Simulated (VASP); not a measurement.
**VASP 6.6.1 run: RbCl**

INCAR

```
EDIFF = 1E-7
NELM = 73
IBRION = -1
ENCUT = 520
ISMEAR = 0
SIGMA = 0.01
PREC = Medium
LASPH = .TRUE.
NBANDS = 15
ISIF = 2
LWAVE = .FALSE.
GGA = CA
LCHARG = .FALSE.
NSW = 0
LREAL = .FALSE.
```

KPOINTS

```
KPOINTS created by Atomic Simulation Environment
0
Monkhorst-Pack
6 6 6
0 0 0
```

POSCAR

```
Rb Cl
 1.0000000000000000
     0.0000000000000000    3.3058128383003114    3.3058128383003114
     3.3058128383003114    0.0000000000000000    3.3058128383003114
     3.3058128383003114    3.3058128383003114    0.0000000000000000
 Rb  Cl
   1   1
Cartesian
 -0.0000000000000000 -0.0000000000000000  0.0000000000000000
  3.3058128383003109  3.3058128383003109  3.3058128383003109
```

The recommended LDA PAW datasets give the neutral cell 16 valence electrons.

Command

```
mpirun -np 1 vasp_std
```

Task: Predict the outcome of this run.

Result: It converged. Results: gap between bands v and c on the k mesh 4.71 eV; least direct gap on the k mesh 4.71 eV; pressure -1.8 GPa. Band v is the last that the valence electrons fill when counted band by band, and c is the next.

OSZICAR

```
N       E                     dE             d eps       ncg     rms          rms(c)
DAV:   1     0.828345503228E+02    0.82835E+02   -0.70098E+03   840   0.940E+02
DAV:   2    -0.173004163114E+01   -0.84565E+02   -0.77141E+02  1195   0.172E+02
DAV:   3    -0.742089656568E+01   -0.56909E+01   -0.56514E+01  1113   0.449E+01
DAV:   4    -0.759292687819E+01   -0.17203E+00   -0.17200E+00  1295   0.734E+00
DAV:   5    -0.759388087182E+01   -0.95399E-03   -0.95399E-03  1162   0.571E-01    0.309E+00
DAV:   6    -0.726025741444E+01    0.33362E+00   -0.44687E-01  1057   0.331E+00    0.233E+00
DAV:   7    -0.722486925155E+01    0.35388E-01   -0.74457E-02  1169   0.151E+00    0.132E+00
DAV:   8    -0.722351885984E+01    0.13504E-02   -0.10006E-02  1240   0.583E-01    0.160E-01
DAV:   9    -0.722370998474E+01   -0.19112E-03   -0.86993E-04  1148   0.148E-01    0.798E-02
DAV:  10    -0.722380016257E+01   -0.90178E-04   -0.12048E-04   974   0.697E-02    0.672E-03
DAV:  11    -0.722380405122E+01   -0.38886E-05   -0.51753E-06  1099   0.155E-02    0.582E-03
DAV:  12    -0.722380468986E+01   -0.63864E-06   -0.23617E-06   994   0.841E-03    0.306E-03
DAV:  13    -0.722380464678E+01    0.43088E-07   -0.15534E-07  1095   0.215E-03
   1 F= -.72238046E+01 E0= -.72238046E+01  d E =-.307636E-60
```

These settings aren't sound, so the numbers aren't properties of the crystal. The shifted mesh misses Γ, so a band edge there is missed.

On sound settings LDA gives a gap of 4.52 eV on its mesh and a pressure of -1.8 GPa for the intended cell.

Time and hardware: the VASP run behind this (2 atoms in its input) took 16 s of wall time on one MPI rank of Intel Xeon Platinum 8488C. The host was shared with other jobs.
